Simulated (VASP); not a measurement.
HgI2:

```
Hg I
1.0
     0.00000    3.83937    3.83937
     3.83937    0.00000    3.83937
     3.83937    3.83937    0.00000
Hg I
1 2
Cartesian
  0.0000 0.0000 0.0000
  1.9197 1.9197 1.9197
  5.7591 5.7591 5.7591
```

The cell was built by a generator and needn't be a form met in nature.

Base run:

```yaml
Program: VASP 6.6.1
Functional: PBE
Potentials_or_basis: VASP PAW PBE potentials, release 64 (Hg, I)
Cutoff: 520 eV
k_mesh: 6 × 6 × 6
Occupations: fermi-dirac, width 0.02 eV
Spin: no spin polarisation
```

Its results: band gap on the k mesh none (metal or under the smearing width); pressure 0.6 GPa.

Problem. The run is repeated on the same cell with these changes: functional from PBE to r2SCAN; further incar settings from ALGO = Normal; EDIFF = 1e-07; NBANDS = 20 to ALGO = Normal; EDIFF = 1e-06; NBANDS = 20. What comes out?

Solution. Band gap on the k mesh none (metal or under the smearing width); pressure 0.1 GPa.

Caveats: the PAW data sets were made with another functional, which shifts forces and pressure a little (some runs).

Not every run made on this cell is shown here.

Wall time of the runs with 3 atoms in the input: PBE single point, 30 s; r2SCAN single point, 88 s. They ran on one MPI rank of Intel Xeon Platinum 8559C (Emerald Rapids). Launch command: `mpirun -np 1 vasp_std > vasp.out`. Each time covers all that its run computed. The hosts were shared with other jobs.
